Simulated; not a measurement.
**TbO2, before and after**

The cell of TbO2 is invented: random cell by space group and Wyckoff sites (P4mm, No. 99). Its size is a rough estimate.

start.cif

```cif
data_structure
_symmetry_space_group_name_H-M 'P4mm'
_symmetry_Int_Tables_number 99
_cell_length_a 3.4088
_cell_length_b 3.4088
_cell_length_c 3.6752
_cell_angle_alpha 90.000
_cell_angle_beta 90.000
_cell_angle_gamma 90.000
_cell_volume 42.71
loop_
_atom_site_label
_atom_site_type_symbol
_atom_site_symmetry_multiplicity
_atom_site_Wyckoff_symbol
_atom_site_fract_x
_atom_site_fract_y
_atom_site_fract_z
_atom_site_occupancy
Tb1 Tb 1 a 0.00000 0.00000 0.95818 1
O1 O 2 c 0.50000 0.00000 0.09797 1
```

Method: DFT PBE, scalar-relativistic, plane waves, PAW, and for the lanthanide a 4f-in-core norm-conserving potential. Cutoff 690 eV, Gaussian smearing, Γ-centred meshes. Cell and atoms relax first on a coarse mesh and then on a finer one. In between, the cell is made exact in the group found at 0.06 Å. In metals the finer mesh still leaves noise of several meV/atom or more. The steps can't lower the symmetry of their start. No spin polarisation.

end.cif

```cif
data_structure
_symmetry_space_group_name_H-M 'P4/mmm'
_symmetry_Int_Tables_number 123
_cell_length_a 3.6384
_cell_length_b 3.6384
_cell_length_c 3.0918
_cell_angle_alpha 90.000
_cell_angle_beta 90.000
_cell_angle_gamma 90.000
_cell_volume 40.93
loop_
_atom_site_label
_atom_site_type_symbol
_atom_site_symmetry_multiplicity
_atom_site_Wyckoff_symbol
_atom_site_fract_x
_atom_site_fract_y
_atom_site_fract_z
_atom_site_occupancy
Tb1 Tb 1 b 0.00000 0.00000 0.50000 1
O1 O 2 f 0.50000 0.00000 0.00000 1
```

The symmetry goes from P4mm (No. 99) to P4/mmm (No. 123). The volume per atom shrinks by 4.2 %, from 14.2 to 13.6 Å³. The shortest distance goes from 1.78 Å (Tb–O) to 2.39 Å (Tb–O). The energy falls by about 2.9 eV/atom (the start's value is from the coarse mesh). The end is written in a standard setting, so origin, axes and order of atoms can differ from the start's.

For TbO2, the volume per atom is 13.64 Å³, the density is 7.75 g/cm³ and the energy over the elements is −2.45 eV/atom. The gap on the 12×12×16 mesh of the 3-atom cell is 0 eV (a metal).

The zero of energy is the elements' standard structures at the same level (O₂ as a molecule); no fitted shifts are applied.

The last run used Gaussian smearing of 0.10 eV. An odd number of valence electrons (the lanthanide is held trivalent, its 4f shell in the core) allows no gap without spin; another valence of the lanthanide, a larger cell or a magnetic state could open one. The cell is a metal run without spin; a magnetic state may lie lower. Symmetry constrained the relaxation, so the result can be a saddle point. In all, the 3 runs took 2.6 min on 1 thread of Arm Neoverse V2 (shared host). Another cell of TbO2 relaxed alike, in Fm-3m, lies 209 meV/atom lower, so this cell isn't the stable form at this level.

The lanthanide is trivalent by construction, without f bands, f moments or other valences. The reference runs of the other elements, and any phases without the lanthanide, used 420 eV, which shifts energies against them by under 10 meV/atom. The lanthanide's reference is the lowest of its hcp, dhcp and fcc cells.
